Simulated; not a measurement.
AlGaN$_{2}$: relaxed-ion elastic tensor

All numbers below come from an electronic-structure code, DFT PBE, scalar-relativistic, plane waves, PAW. Cutoff 420 eV, 12×12×6 k-points (Γ-centred), fixed occupations. No spin polarisation.

The cell, relaxed at this level:
```yaml
crystal:
  lattice:
    - [3.17223, 0.00000, 0.00000]
    - [-1.58612, 2.74723, 0.00000]
    - [0.00000, 0.00000, 5.14287]
  atoms:
    - { symbol: Al, position: [0.33333, 0.66667, 0.44019] }
    - { symbol: Ga, position: [0.66667, 0.33333, 0.93816] }
    - { symbol: N, position: [0.66667, 0.33333, 0.55258] }
    - { symbol: N, position: [0.33333, 0.66667, 0.06907] }
```

The structure comes from a generated guess, relaxed at this level; another structure or a mixture of phases may lie lower.

Q: Give the relaxed-ion elastic constants (GPa, Voigt order xx yy zz yz xz xy, on the Cartesian axes of the cell above).

A:
```
347.7 120.4  87.1  -1.8   0.0   0.0
120.4 347.7  87.1   1.8   0.0   0.0
 87.1  87.1 365.4   0.0   0.0   0.0
 -1.8   1.8   0.0  96.5   0.0   0.0
  0.0   0.0   0.0   0.0  96.5  -1.8
  0.0   0.0   0.0   0.0  -1.8 113.6
```

Q: Is the crystal stable against homogeneous strain?

A: Yes: the least eigenvalue of the tensor is 96.3 GPa.

Q: And the moduli of a polycrystal (Hill averages)?

A: B = 183 GPa, G = 111 GPa, E = 278 GPa, ν = 0.25.

Timing: the PBE elastic-constant run behind this (4 atoms in its input) took 5.6 min on one thread of Intel Xeon 6975P-C (Granite Rapids), with a peak memory of 0.62 GiB. The command was `dft run input.yaml --threads 1 --pin off --max-ram 2560MiB --backend cpu --events-out ev --progress --plain --runs-dir out`. The host was shared, and the program was a development build.
